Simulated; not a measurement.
An input:

```yaml
crystal:
  lattice:
    - [3.5984128029, 0.0, 0.0]
    - [-1.7992064014, 3.1163169006, 0.0]
    - [0.0, 0.0, 11.7469753834]
  atoms:
    - { symbol: Yb, position: [1.0, 1.0, 1.0] }
    - { symbol: Yb, position: [0.0, 1.0, 0.5] }
    - { symbol: Yb, position: [0.3333333333, 0.6666666667, 0.25] }
    - { symbol: Yb, position: [0.6666666667, 0.3333333333, 0.75] }
hamiltonian:
  xc: blyp
  pseudopotentials:
    kind: paw
    paw:
      Yb: "pseudopotentials/Yb.paw"
basis:
  ecutwfc: 420
  fft_grid_basis: typed
kpoints:
  mp_grid: { grid: [11, 11, 3], shift: [0, 0, 0] }
magnetization:
  spin_polarized: false
scf:
  occupations: { method: fermi_dirac, width: 0.1 }
  lower_state_search: "off"
output:
  stress: true
```

Output

```
Engine: dft, x86_64-unknown-linux-gnu
Pseudopotentials: kind: paw
Pseudopotential: Yb, paw, valence charge 24, recommended cutoff 420 eV (normal) 
Functional definition: BLYP
  parameter beta = 0.0042
  parameter a = 0.04918
  parameter b = 0.132
  parameter c = 0.2533
  parameter d = 0.349
  exchange = b88_x(beta = beta)
  correlation = lyp_c(a = a, b = b, c = c, d = d)
Crystal: 4 atoms, lattice volume = 131.728 Å³
Basis set: ecut = 420 eV, 2547 PW (Γ), exchange–correlation on 50×50×160 points (8 copies of the dense FFT grid, shifted against one another)
Bands: 58, of which v1, the nominal top of the filled ones, is band 48 counted from 1 (47 counted from 0)
Symmetry: 24 space group operations
Space group: P63/mmc (ITA 194), of the structure as read, at distance tolerance 5.1e-5 Å
k-points: 32 of 363
Non-local potential: Yb, projectors of the file, l = 0: 3, l = 1: 2, l = 2: 2, l = 3: 3
PAW form: soft (Blöchl's): semilocal exchange-correlation on the pseudo side does not see the compensation charge
PAW frozen core: Yb, regenerated for the run's functional, and the local potential with it (the file was generated under x = pbe(κ = 0.804, μ = 0.2195149727645171), c = pbe(β = 0.06672455060314922))
PAW one-centre angular grid: Yb, 590 points (default); XC on 64 Gauss nodes
Initial density: superposition of atomic densities (neutral atoms: chi_scale 0, normalization atom), corrected by the library's trained network
Initial wavefunctions: pseudopotential atomic-orbital guess
Functional: x = b88, c = lyp
SCF iter   1: F=—  HF=-55273.308214 eV  |F-HF|=—  |Δ(HF+E_count)|=         —  Δρ=5.26e-3  dr2=3.75e-2  ethr=1.77e-3  ⟨swp⟩=6.7  Hψ=7138  notcnv=0
SCF iter   2: F=—  HF=-55273.294414 eV  |F-HF|=—  |Δ(HF+E_count)|=   1.38e-2  Δρ=3.59e-3  dr2=2.09e-2  ethr=3.91e-5  ⟨swp⟩=2.2  Hψ=3735  notcnv=0
SCF iter   3: F=—  HF=-55273.291453 eV  |F-HF|=—  |Δ(HF+E_count)|=   2.96e-3  Δρ=2.12e-3  dr2=8.04e-3  ethr=2.18e-5  ⟨swp⟩=2.2  Hψ=3397  notcnv=0
SCF iter   4: F=—  HF=-55273.291896 eV  |F-HF|=—  |Δ(HF+E_count)|=   4.43e-4  Δρ=8.21e-4  dr2=9.97e-4  ethr=8.37e-6  ⟨swp⟩=1.5  Hψ=2473  notcnv=0
SCF iter   5: F=—  HF=-55273.291945 eV  |F-HF|=—  |Δ(HF+E_count)|=   4.86e-5  Δρ=2.26e-4  dr2=7.03e-5  ethr=1.04e-6  ⟨swp⟩=2.2  Hψ=3355  notcnv=0
SCF iter   6: F=—  HF=-55273.291967 eV  |F-HF|=—  |Δ(HF+E_count)|=   2.24e-5  Δρ=8.43e-5  dr2=9.85e-6  ethr=7.33e-8  ⟨swp⟩=2.4  Hψ=3462  notcnv=0
SCF iter   7: F=—  HF=-55273.291969 eV  |F-HF|=—  |Δ(HF+E_count)|=   2.29e-6  Δρ=3.92e-5  dr2=2.18e-6  ethr=1.03e-8  ⟨swp⟩=2.1  Hψ=3257  notcnv=0
SCF iter   8: F=—  HF=-55273.291970 eV  |F-HF|=—  |Δ(HF+E_count)|=   4.01e-7  Δρ=2.17e-5  dr2=5.99e-7  ethr=2.27e-9  ⟨swp⟩=2.1  Hψ=3129  notcnv=0
SCF iter   9: F=—  HF=-55273.291970 eV  |F-HF|=—  |Δ(HF+E_count)|=   1.52e-7  Δρ=4.61e-6  dr2=2.51e-8  ethr=1.04e-10  ⟨swp⟩=5.4  Hψ=10464  notcnv=0
SCF iter  10: F=-55273.291970 eV  HF=-55273.291970 eV  |F-HF|=4.38e-9  |Δ(HF+E_count)|=   7.12e-9  Δρ=2.03e-6  dr2=4.41e-9  ethr=2.61e-11  ⟨swp⟩=5.8  Hψ=8666  notcnv=0
SCF 1 converged in 10 iterations: F = -55273.291970 eV  dr2 = 4.41e-9
SCF converged after 10 iterations
Free energy (F): -55273.291970 eV
Harris-Foulkes:  -55273.291970 eV  (|F-HF|=4.38e-9)
Internal energy: -55272.977192 eV  (E = F + TS)
E sigma→0 (E₀):  -55273.134581 eV
Entropy (-TS):   -0.314778 eV (-78.694 meV/atom)
Fermi energy:    12.252199 eV
--- Per-component energies (eV) ---
  E_band       = 138.495808
  E_kinetic    = 1425.048741
  E_local      = -24376.411510  (includes V_loc(G=0)·N_el)
  E_nonlocal   = 2173.167129
  E_hartree    = 10612.885186
  E_xc         = -645.485127
  E_vxc        = -803.049845  (∫ρ·V_xc dr)
  E_paw        = -29514.959912  (= ΣΔE_a)
  E_vpaw       = 493.977896  (= ΣTr[D̂ρ^β])
  E_aug_tail   = 0.000012  (compensation charges beyond the density's cutoff)
  E_ewald      = -14947.286661
  E_core_change = 0.064950  (= ΣΔE_core)
  E_smearing   = -0.314778  (= −TS)
  E_closure    = 0.000000  (closes the sum)
  Σ components = -55273.291970   (vs F -55273.291970, Δ=0.00e0)
--- Stress (GPa, compression-positive) ---
        2.567212      -0.000000       0.000000
       -0.000000       2.567212       0.000000
        0.000000       0.000000       2.606183
  P = ⅓ Tr σ = 2.5802 GPa (25.802 kbar)
```

Launched by

```sh
dft run input.yaml --threads 2 --pin off --max-ram 5120MiB --backend cpu --events-out ev --progress --plain --runs-dir out
```

On 2 threads of Intel(R) Xeon(R) Platinum 8375C CPU @ 2.90GHz (Ice Lake) (shared host) this took about 11 s of wall time and 22 s of CPU time.
